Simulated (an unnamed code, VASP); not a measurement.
# C215N (N_C) in two plane-wave programs

Aim: how closely do two programs agree when they are given the same cell, functional and k mesh? The cell is taken from a series of runs on this material, whose earlier steps may have relaxed, scaled, displaced or heated it; both programs get it as it stands.

Calculated with the unnamed code; plane waves, with VASP 6.6.1 beside it; PBEsol.

## (1) Set-up

The cell holds 216 atoms: 215 C and 1 N. Its edges and angles: a = 10.636 Å, b = 10.636 Å, c = 10.636 Å, α = 90.0°, β = 90.0°, γ = 90.0°. It derives from C (C (Fd-3m)). Nearest the centre at fractional (0.417, 0.417, 0.417): N216 at 0.00 Å, C108 at 1.55 Å, C105 at 1.55 Å, C106 at 1.55 Å, C107 at 1.55 Å, C31 at 2.50 Å, C78 at 2.50 Å, C102 at 2.50 Å. The cell carries charge +1.

## (2) VASP: single point, PBEsol

With cell and atoms fixed, the geometry can't cause a difference; cores, projectors, grids and the points listed under the comparison can.

Lines of VASP's logs that name or quote its potential files are left out.

Contents of INCAR:

```
SYSTEM = C215N
PREC = Accurate
ENCUT = 520
EDIFF = 1E-06
NELM = 120
ISMEAR = 0
SIGMA = 0.01
LREAL = Auto
ALGO = Normal
GGA = PS
NELECT = 864
NBANDS = 583
LORBIT = 11
LWAVE = .FALSE.
LCHARG = .FALSE.
ISIF = 2
ISYM = 2
LASPH = .TRUE.
GGA_COMPAT = .FALSE.
EFERMI = MIDGAP
```

Contents of POSCAR:

```
C215N
1.0
   10.6361743075      0.0000000000      0.0000000000
    0.0000000000     10.6361743075      0.0000000000
    0.0000000000      0.0000000000     10.6361743075
C N
215 1
Direct
    0.0000090323      0.9999758043      0.0000681330
    0.0000020988      0.1666168938      0.1667095231
[... 9 atom lines left out ...]
    0.1667773595      0.1667455231      0.3331423838
[... 3 atom lines left out ...]
    0.2501946138      0.2501640471      0.4173887564
[... 10 atom lines left out ...]
    0.1667778617      0.3330498964      0.1668386712
[... 3 atom lines left out ...]
    0.2501950332      0.4173002033      0.2502521173
[... 3 atom lines left out ...]
    0.1664216354      0.3333372280      0.5000734961
    0.1664231719      0.4999799332      0.3334299296
    0.0831844213      0.4166784016      0.4167677856
[... 1 atom line left out ...]
    0.2502099090      0.4160572422      0.5832766226
    0.2502104993      0.5831883532      0.4161448478
[... 3 atom lines left out ...]
    0.1667988889      0.5002609190      0.6666572095
[... 14 atom lines left out ...]
    0.1668001242      0.6665636709      0.5003532713
[... 14 atom lines left out ...]
    0.3330820293      0.1667457730      0.1668378233
[... 3 atom lines left out ...]
    0.4173302735      0.2501642903      0.2502524497
[... 3 atom lines left out ...]
    0.3333690966      0.1663909077      0.5000728554
[... 1 atom line left out ...]
    0.5000123830      0.1663901022      0.3334292383
    0.4167094358      0.0831516831      0.4167681524
    0.4160886762      0.2501778987      0.5832779681
[... 1 atom line left out ...]
    0.5832182503      0.2501788645      0.4161460290
[... 9 atom lines left out ...]
    0.3333692254      0.4999789580      0.1664845200
    0.5000117849      0.3333366677      0.1664835786
[... 1 atom line left out ...]
    0.4167092316      0.4166781799      0.0832418871
    0.4160887407      0.5831878359      0.2502672754
    0.5832175056      0.4160569097      0.2502680530
[... 1 atom line left out ...]
    0.3327282072      0.3326977326      0.3327898287
    0.3327760781      0.5006158970      0.5007075722
    0.5006519281      0.3327408554      0.5007120367
    0.5006470546      0.5006160591      0.3328373786
    0.4173520182      0.5831981789      0.5832860655
    0.5832288327      0.4173211664      0.5832875755
    0.5832281065      0.5831975745      0.4174103276
    0.3333739541      0.3333416965      0.6670303375
[... 2 atom lines left out ...]
    0.5000311007      0.4999990086      0.6670419937
    0.4167185321      0.4166874688      0.7503012797
[... 5 atom lines left out ...]
    0.5002929278      0.6665635359      0.1668601122
[... 5 atom lines left out ...]
    0.3333740875      0.6669365472      0.3334347947
[... 1 atom line left out ...]
    0.5000302408      0.6669496421      0.5000913729
[... 1 atom line left out ...]
    0.4167190446      0.7502113379      0.4167767792
[... 3 atom lines left out ...]
    0.3330982448      0.6665690077      0.6666614126
[... 16 atom lines left out ...]
    0.6665972521      0.1667661750      0.5003531114
[... 15 atom lines left out ...]
    0.6665957822      0.5002609997      0.1668604299
[... 6 atom lines left out ...]
    0.6669710890      0.3333408748      0.3334344048
    0.6669823313      0.4999992246      0.5000918103
[... 2 atom lines left out ...]
    0.7502441131      0.4166873441      0.4167775484
[... 19 atom lines left out ...]
    0.6666005869      0.6665689897      0.3331583568
[... 15 atom lines left out ...]
    0.4166950155      0.4166619250      0.4167510743
```

Contents of KPOINTS:

```
Points of the shifted mesh
8
Reciprocal
 0.2500000000  0.2500000000  0.2500000000 1
 0.2500000000  0.2500000000  0.7500000000 1
 0.2500000000  0.7500000000  0.2500000000 1
 0.2500000000  0.7500000000  0.7500000000 1
 0.7500000000  0.2500000000  0.2500000000 1
 0.7500000000  0.2500000000  0.7500000000 1
 0.7500000000  0.7500000000  0.2500000000 1
 0.7500000000  0.7500000000  0.7500000000 1
```

Potentials, in the order of the species: C and N (PBE family, release 64).

Launch:

```console
$ export OMP_NUM_THREADS=3
$ mpirun -np 1 vasp_std
```

Log:

```text
[banner, memory and clock lines left out]
running    1 mpi-ranks, on    1 nodes
[...]
Offloading initialized ...    1 GPUs detected
[...]
|                                                                             |
|               ----> ADVICE to this user running VASP <----                  |
|                                                                             |
|     You enforced a specific xc type in the INCAR file but a different       |
|     [... a line on the potential file left out ...]
|     I HOPE YOU KNOW WHAT YOU ARE DOING!                                     |
|                                                                             |

 LDA part: xc-table for (Slater+PW92), standard interpolation
 POSCAR, INCAR and KPOINTS ok, starting setup
[...]
entering main loop
       N       E                     dE             d eps       ncg     rms          rms(c)
DAV:   1     0.265892141679E+04    0.26589E+04   -0.46118E+05  9328   0.146E+03
DAV:   2    -0.191646562311E+04   -0.45754E+04   -0.43485E+04 11304   0.289E+02
DAV:   3    -0.215782713492E+04   -0.24136E+03   -0.23902E+03 11680   0.626E+01
DAV:   4    -0.216267922763E+04   -0.48521E+01   -0.48327E+01 11720   0.883E+00
DAV:   5    -0.216279474141E+04   -0.11551E+00   -0.11532E+00 11672   0.132E+00BRMIX: very serious problems
 the old and the new charge density differ
 old charge density:   865.00000 new  864.00000
    0.594E+01
DAV:   6    -0.210655272685E+04    0.56242E+02   -0.38125E+01 11232   0.811E+00    0.349E+01
DAV:   7    -0.208737294161E+04    0.19180E+02   -0.52637E+01 10752   0.917E+00    0.710E+00
DAV:   8    -0.208738684452E+04   -0.13903E-01   -0.26242E+00 11177   0.236E+00    0.162E+00
DAV:   9    -0.208738419787E+04    0.26467E-02   -0.18942E-01 11248   0.620E-01    0.511E-01
[...]
DAV:  13    -0.208738351070E+04   -0.47894E-05   -0.96226E-05 12400   0.230E-02    0.138E-02
DAV:  14    -0.208738352067E+04   -0.99713E-05   -0.79048E-05 11488   0.121E-02    0.114E-02
DAV:  15    -0.208738352078E+04   -0.11122E-06   -0.29044E-06  8584   0.283E-03
   1 F= -.20873835E+04 E0= -.20873835E+04  d E =0.000000E+00
```

OUTCAR, selected parts (step 2):

```text
  FREE ENERGIE OF THE ION-ELECTRON SYSTEM (eV)
  ---------------------------------------------------
  free  energy   TOTEN  =     -2087.3835207832 eV

  energy  without entropy=    -2087.3835207832  energy(sigma->0) =    -2087.38352078
```

The run ends at a pressure of 2.23 GPa, with forces up to 0.025 eV/Å.

## (3) the unnamed code: single point, PBEsol

The unnamed code runs on its default PAW (the set named soft_2) files.

The same cell, functional and mesh now go to the unnamed code.

Contents of input.yaml:

```yaml
crystal:
  checkpoint: "../qp1.relax.run"
  host: checkpoint
total_charge: 1
basis:
  ecutwfc: 420
  xc_grid: 2
hamiltonian:
  xc: pbesol
kpoints:
  mp_grid: { grid: [2, 2, 2], shift: [0.5, 0.5, 0.5] }
scf:
  occupations: { method: fixed }
  max_iter: 100
output:
  forces: true
  charged_corrections:
    epsilon: 5.87
    static_epsilon: 5.87
    defect_position: [0.416667, 0.416667, 0.416667]
  eigenvalues: true
  eigenstates: { localisation: true }
  populations: true
checkpoint:
  read: "../qp1.relax.run"
  write: "../qp1.semi.run"
  compress: false
  write_wavefunctions: false
  write_every: 100000
```

Launch:

```console
$ dft run input.yaml --threads 10 --pin off --max-ram 65945MiB --backend cuda --events-out ev --progress --plain --runs-dir out
```

Log:

```text
Warning: the atoms were moved onto the symmetric positions of the space group found under crystal.symmetry.tolerance 1.0e-5 (fractional; no operation is sought that the atoms, as they stand in a round, miss by more than twice it, and no atom is moved by as much as it), and the run uses the moved positions. Before a round's move an operation carried an atom to 9.11e-5 Å from where it should land, the largest such dist [...]
[...]
--- Löwdin populations: 216 sites ---
  site symbol       q [e]
     0      C      3.9837
     1      C      3.9835
     2      C      3.9835
     3      C      3.9835
     4      C      3.9842
     5      C      3.9850
     6      C      3.9850
     7      C      3.9850
     8      C      3.9836
     9      C      3.9841
    10      C      3.9841
    11      C      3.9818
    12      C      3.9836
    13      C      3.9835
    14      C      3.9835
    15      C      3.9892
    16      C      3.9839
    17      C      3.9839
    18      C      3.9839
    19      C      3.9848
    20      C      3.9837
    21      C      3.9839
    22      C      3.9839
    23      C      3.9835
[...]
208      C      3.9848
   209      C      3.9839
   210      C      3.9839
   211      C      3.9839
   212      C      3.9836
   213      C      3.9839
   214      C      3.9839
   215      C      3.9839
  spilling = 0.003223 (of n_electrons = 864.000000)
```

Run time: 5.6 s. Hardware: 1 × NVIDIA H100 80GB HBM3 with 10 threads of AMD EPYC 7R13 (Zen 3), shared host; peak memory 2.2 GiB.

## (4) Side by side

Known differences besides the potentials themselves: fixed occupations in the unnamed code, narrow Gaussian smearing in VASP; the cutoff is 420 eV in the unnamed code and 520 eV in VASP (PREC = Accurate, projectors in real space); the unnamed code makes its cores anew for this functional, VASP keeps those of its PBE data sets. Total energies have different zeros and are not compared.

Compared:

```csv
quantity,unnamed code,VASP,difference
gap on the k mesh (eV),4.179,4.178,+0.001
```

The largest component of a force difference here is 12 meV/Å. A gap on the mesh is an upper bound, since the band edges may lie between its points. The cell carries a charge of +1 e against a uniform background, so its pressure also hangs on how the neutralising background is counted, and in a defect's cell a gap may be the spacing between its levels.

## (5) Outcome

```json
{
 "difference in gap on the k mesh (single point, PBEsol)": "6.3e-4 eV"
}
```

The difference in gap on the k mesh is 6.3e-4 eV (single point, PBEsol), within the 0.08 eV picked in this series as the mark of a large difference. Such differences can come from data sets, numerical settings and the points named under the comparisons, not from the functional's error against experiment.

[Lines on the potential files, build, host, timing and source positions are cut from VASP's logs without a mark.]

[Logs are printed without paths, hosts, clocks, repeated set-up lines and the standing remarks that a program may print on its own settings, such as how far it seeks lower states.]

[Hosts, paths, dates, database ids (printed as entryN), source tags and the programs' standing remarks are cut or masked in the printed files.]

[VASP runs that did not converge can be left out without a line of their own.]
